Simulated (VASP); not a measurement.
# Al: equation of state

Al, Im-3m (no. 229), 1 atom in the cell. PBEsol; PAW potentials Al (PBE set).

What the run is for: equation of state; Volumes (times the given one): 0.91, 0.94, 0.97, 1, 1.03, 1.06, 1.09.

## Input

INCAR:
```
GGA = PS
ISMEAR = 1
SIGMA = 0.05
LWAVE = F
LCHARG = F
ISIF = 2
NSW = 0
PREC = Accurate
LASPH = T
LREAL = F
ALGO = Normal
EDIFF = 1E-7
NELM = 120
GGA_COMPAT = F
ENCUT = 600
```

KPOINTS:
```
Automatic mesh
0
Gamma
  23 23 23
  0 0 0
```

POSCAR.step1:
```
Al
1.0
   -1.5419738264      1.5419738264      1.5419738264
    1.5419738264     -1.5419738264      1.5419738264
    1.5419738264      1.5419738264     -1.5419738264
Al
1
Direct
    0.0000000000      0.0000000000      0.0000000000
```

POSCAR.step2:
```
Al
1.0
   -1.5587357247      1.5587357247      1.5587357247
    1.5587357247     -1.5587357247      1.5587357247
    1.5587357247      1.5587357247     -1.5587357247
Al
1
Direct
    0.0000000000      0.0000000000      0.0000000000
```

POSCAR.step3:
```
Al
1.0
   -1.5751446750      1.5751446750      1.5751446750
    1.5751446750     -1.5751446750      1.5751446750
    1.5751446750      1.5751446750     -1.5751446750
Al
1
Direct
    0.0000000000      0.0000000000      0.0000000000
```

POSCAR.step4:
```
Al
1.0
   -1.5912186900      1.5912186900      1.5912186900
    1.5912186900     -1.5912186900      1.5912186900
    1.5912186900      1.5912186900     -1.5912186900
Al
1
Direct
    0.0000000000      0.0000000000      0.0000000000
```

POSCAR.step5:
```
Al
1.0
   -1.6069743552      1.6069743552      1.6069743552
    1.6069743552     -1.6069743552      1.6069743552
    1.6069743552      1.6069743552     -1.6069743552
Al
1
Direct
    0.0000000000      0.0000000000      0.0000000000
```

POSCAR.step6:
```
Al
1.0
   -1.6224269796      1.6224269796      1.6224269796
    1.6224269796     -1.6224269796      1.6224269796
    1.6224269796      1.6224269796     -1.6224269796
Al
1
Direct
    0.0000000000      0.0000000000      0.0000000000
```

POSCAR.step7:
```
Al
1.0
   -1.6375907275      1.6375907275      1.6375907275
    1.6375907275     -1.6375907275      1.6375907275
    1.6375907275      1.6375907275     -1.6375907275
Al
1
Direct
    0.0000000000      0.0000000000      0.0000000000
```

Commands (each step's output is kept before the next begins):
```
cat potpaw_PBE.64/Al/POTCAR > POTCAR
cp POSCAR.step1 POSCAR
mpirun -np 1 vasp_std > vasp.out
cp POSCAR.step2 POSCAR
mpirun -np 1 vasp_std > vasp.out
cp POSCAR.step3 POSCAR
mpirun -np 1 vasp_std > vasp.out
cp POSCAR.step4 POSCAR
mpirun -np 1 vasp_std > vasp.out
cp POSCAR.step5 POSCAR
mpirun -np 1 vasp_std > vasp.out
cp POSCAR.step6 POSCAR
mpirun -np 1 vasp_std > vasp.out
cp POSCAR.step7 POSCAR
mpirun -np 1 vasp_std > vasp.out
```

## Result

- Equilibrium volume (A^3/atom): 16.585
- Bulk modulus (GPa): 72.7
- Pressure derivative of the modulus: 4.4
- Volume at zero printed pressure (A^3/atom): 16.582

Energy over volume:

| Volume (A^3/atom) | Energy (eV/atom) | Pressure (GPa) |
|---|---|---|
| 14.6653 | -3.93131 | 11.75 |
| 15.1488 | -3.96098 | 8.05 |
| 15.6322 | -3.98046 | 4.92 |
| 16.1157 | -3.99112 | 2.21 |
| 16.5992 | -3.99425 | -0.07 |
| 17.0827 | -3.99101 | -2.02 |
| 17.5661 | -3.98240 | -3.66 |

VASP 6.6.1 took 157 s on 1 core (AMD EPYC 7R13 (Zen 3)), a shared host.
